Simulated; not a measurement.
Theory: DFT PBE, scalar-relativistic, plane waves, PAW. Cutoff 420 eV, Γ-centred meshes of about 0.25 Å⁻¹ or finer for metals and 0.3 Å⁻¹ for insulators (2π included), Gaussian smearing. No spin polarisation.

These are static total energies at zero pressure.

Compare these two cells of Ge4MoPt, each relaxed at this level.

A. Space group P2_1/m (No. 11), monoclinic, a = 7.217 Å, b = 3.535 Å, c = 8.062 Å, β = 95.9°. Around Ge on its first site lie 1 Ge at 2.52 Å, 3 Pt at 2.57–2.58 Å, 2 Ge at 2.75 Å and 1 Mo at 2.81 Å; Ge on its second site is surrounded by 1 Ge at 2.52 Å, 2 Mo at 2.56 Å, 2 Ge at 2.75 Å and 2 Ge at 3.02 Å; Ge on its third site is surrounded by 3 Mo at 2.72–2.79 Å, 1 Pt at 2.72 Å and 6 Ge at 2.92–3.02 Å; Mo has 9 Ge at 2.56–2.81 Å and 1 Pt at 3.11 Å; around Pt lie 6 Ge at 2.53–2.72 Å and 1 Mo at 3.11 Å; 1 more site not described.

B. Space group I4/mmm (No. 139), tetragonal, a = 4.334 Å, c = 11.391 Å. Ge is surrounded by 1 Ge at 2.54 Å, 2 Mo at 2.68 Å, 2 Pt at 2.68 Å and 5 Ge at 3.06–3.16 Å; around Mo lie 8 Ge at 2.68 Å and 4 Pt at 3.06 Å; Pt is surrounded by 8 Ge at 2.68 Å and 4 Mo at 3.06 Å.

Question: Which form is favoured at zero pressure, and by what margin per atom?

Answer: A is lower, by 75 meV/atom. A has space group P2_1/m (No. 11), 17.1 Å³/atom and no gap on its mesh; B has space group I4/mmm (No. 139), 17.8 Å³/atom and no gap. Counting Ge atoms around Mo and Pt (those within 1.25 times the shortest such distance or 1.15 times the sum of covalent radii), A has Mo 9, Pt 6 and B has Mo 8, Pt 8. A and B both hold Ge–Ge pairs. The denser one is the lower, and pressure would at first widen the difference. Both come from trial cells of a structure search.

These runs have no spin–orbit coupling, which can matter for Pt. Trial moments fell under 0.15 μB along the way in P2_1/m and I4/mmm; another start might hold them. With atoms moved at random, A came back. B had no clear such test and can be a saddle point.

Wall-clock times, where recorded: PBE single point (2 runs, 6 to 12 atoms), 36 s to 1.8 min each on one thread; PBE cell relaxation (2 runs, 6 to 12 atoms), 2.1 to 6.8 min each on one thread; PBE phonon run, 46 min on 3 threads. They ran on Intel Xeon at 2.7 GHz. Launch command of the longest: `dft run input.yaml --threads 3 --pin off --max-ram 7680MiB --backend cpu --events-out ev --progress --plain --runs-dir out`. The times give a sense of scale, and aren't a controlled comparison. The hosts were shared, so the times are rough. The program was a development build.
